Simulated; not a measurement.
The elements of this relaxed trial crystal are hidden behind letters.

```
lattice vectors (Å)
   4.1874    0.0000    0.0000
   0.0000    4.1874    0.0000
   0.0000    0.0000   11.9036
fractional positions
X 0.5000 0.5000 0.2487
X 0.0000 0.0000 0.5000
X 0.5000 0.5000 0.7513
Z 0.0000 0.0000 0.0000
Q 0.0000 0.0000 0.2459
Q 0.5000 0.5000 0.5000
Q 0.0000 0.0000 0.7541
Q 0.5000 0.5000 0.0000
```

The calculation used DFT PBE, scalar-relativistic, plane waves, PAW. Settings of the last relaxation (8-atom cell): 420 eV, 10×10×4 k points, Gaussian smearing of 0.10 eV, no spin polarisation.

| Quantity | Value |
| --- | --- |
| Space group | P4/mmm (No. 123) |
| Conventional cell | a = 4.187 Å, c = 11.904 Å |
| Volume per atom | 26.09 Å³ |
| Density | 5.16 g/cm³ |
| Formation energy | −0.64 eV/atom |
| Gap on the 10×10×4 mesh of the 8-atom cell | 0 eV (a metal) |

Energies are uncorrected and count from the elements' standard states at the same level.

Problem. X is an s-block element of period 3, Z is a d-block element of period 4 and Q is a p-block element of period 5. Which elements are they?

Solution. X = Mg, Z = Zn, Q = Te, so the formula is Mg3ZnTe4. Density times volume gives a mean mass of 5.16 × 26.09/1.6605 = 81.1 u per atom, and this set has 81.1 u. Among the elements that the hints allow, noble gases aside, only these give it. Around Mg on a site of symmetry 4mm lie 6 Te at 2.96–2.99 Å; Zn has 6 Te at 2.93–2.96 Å; around Te on a site of symmetry 4mm lie 1 Zn at 2.93 Å and 5 Mg at 2.96–3.02 Å; 3 more sites not described.

These runs have no spin–orbit coupling, which can matter for Te. A structure relaxed within its symmetry needn't be a true minimum. Another cell of Mg3ZnTe4 relaxed alike, in P-4m2, lies 131 meV/atom lower, so this cell isn't the stable form at this level.

Wall times with 8 atoms in the input, where recorded: PBE single point, 8.2 s; PBE cell relaxation (2 runs), 2.5 to 4.7 min each. They ran on one thread of Arm Neoverse V2. Launch command: `dft run input.yaml --threads 1 --pin off --max-ram 2560MiB --backend cpu --events-out ev --progress --plain --runs-dir out`. Each time covers all that its run computed. The hosts were shared with other jobs. The program was a development build.
